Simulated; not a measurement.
## Structure relaxation of CaW2N4

Theory: DFT PBE, scalar-relativistic, plane waves, PAW. Cutoff 420 eV, Γ-centred k mesh, Gaussian smearing, no spin polarisation in the final step.

CaW2N4 was placed on the sites of a reported Cu2HgI4 cell (P-42m, No. 111), with Ca in place of Hg, W in place of Cu, N in place of I, at a guessed volume.

```yaml
crystal:
  lattice:
    - [4.52651, 0.00000, 0.00000]
    - [0.00000, 4.52651, 0.00000]
    - [0.00000, 0.00000, 4.56746]
  atoms:
    - { symbol: Ca, position: [0.00000, 0.00000, 0.00000] }
    - { symbol: W, position: [0.00000, 0.50000, 0.50000] }
    - { symbol: W, position: [0.50000, 0.00000, 0.50000] }
    - { symbol: N, position: [0.25500, 0.25500, 0.27500] }
    - { symbol: N, position: [0.25500, 0.74500, 0.72500] }
    - { symbol: N, position: [0.74500, 0.74500, 0.27500] }
    - { symbol: N, position: [0.74500, 0.25500, 0.72500] }
```

Cell and atoms relax at zero pressure; the relaxation can't lower the symmetry of the start. After a coarse first stage the cell is made exact in the group found at 0.06 Å.

The zero of energy is the elements' standard structures at the same level (N₂ as a molecule); no fitted shifts are applied.

**Question.** What does it relax into?

**Answer.** It keeps P-42m (No. 111). Conventional cell: a = 4.497 Å, c = 5.704 Å. Around Ca lie 4 N at 2.38 Å; W has 4 N at 1.92 Å; N is coordinated by 2 W at 1.92 Å and 1 Ca at 2.38 Å.

Space group P-42m (No. 111). a = 4.497 Å, b = 4.497 Å, c = 5.704 Å, α = 90.00°, β = 90.00°, γ = 90.00°
```
atom site symmetry x y z
  Ca    1a      -42m  0.0000  0.0000  0.0000
   W    2f      222.  0.0000  0.5000  0.5000
   N    4n       ..m  0.2492  0.2492  0.3111
```

**Question.** What are its volume, energy, density and gap?

**Answer.** The volume per atom is 16.48 Å³, the density is 6.68 g/cm³ and the energy over the elements is -0.43 eV/atom. The gap on the 8×8×8 mesh is 0 eV (a metal).

The final run used a 8×8×8 mesh on its 7-atom cell and 0.10 eV smearing. The k mesh leaves about 4 meV/atom of noise in metals. Spin–orbit coupling is left out. Symmetry constrained the relaxation, so the result can be a saddle point. The steps took of the order of 4 core-minutes in all.